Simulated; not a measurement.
CaSnO3 and its competing phases

These are results of DFT PBE, scalar-relativistic, plane waves, PAW, not measurements. All cells share a 420 eV cutoff and Γ-centred k meshes spaced at most about 0.3 Å⁻¹ (2π included). No spin polarisation.

Energies over the elements count from the elements' standard structures at the same level (O₂ as a molecule), with no fitted energy shifts. The references include grey tin.

These are static total energies at zero pressure.

The competitors are the elements and 14 reference phases of this chemical system (from databases or known types, among them Ca2Sn, Ca2SnO4, Ca3Sn, Ca3SnO, Ca5Sn3, CaO, CaSn, CaSn3), relaxed at the same level; some compounds that the Crystallography Open Database lists (Ca31Sn20, CaO2) aren't among them, so the margin is a lower bound.

The candidate was reached from: TiCdO3 type (Pm-3m).

```cif
data_structure
_symmetry_space_group_name_H-M 'P 1'
_symmetry_Int_Tables_number 1
_cell_length_a 4.0624
_cell_length_b 4.0624
_cell_length_c 4.0624
_cell_angle_alpha 90.000
_cell_angle_beta 90.000
_cell_angle_gamma 90.000
_cell_volume 67.04
loop_
_atom_site_label
_atom_site_type_symbol
_atom_site_fract_x
_atom_site_fract_y
_atom_site_fract_z
_atom_site_occupancy
Ca1 Ca 0.50000 0.50000 0.50000 1
Sn1 Sn 0.00000 0.00000 0.00000 1
O1 O 0.00000 0.00000 0.50000 1
O2 O 0.50000 0.00000 0.00000 1
O3 O 0.00000 0.50000 0.00000 1
```

Problem. Where does it stand against these competitors?

Solution. Not the lowest form: another structure of the same formula lies lower. Its formation energy is -2.041 eV/atom. The lowest competing phase at this composition is this:

| phase | space group | source | share of atoms | ΔE_f (eV/atom) |
| --- | --- | --- | --- | --- |
| CaSnO3 | R-3 (No. 148) | COD | 1.0000 | -2.239 |

The candidate lies 198 meV/atom above this phase. Its margin to the true hull is at least that. The same end was reached from a cell as deposited in COD. It is metastable at best. Whether it is a true minimum wasn't tested by phonons. It has the cubic perovskite type.
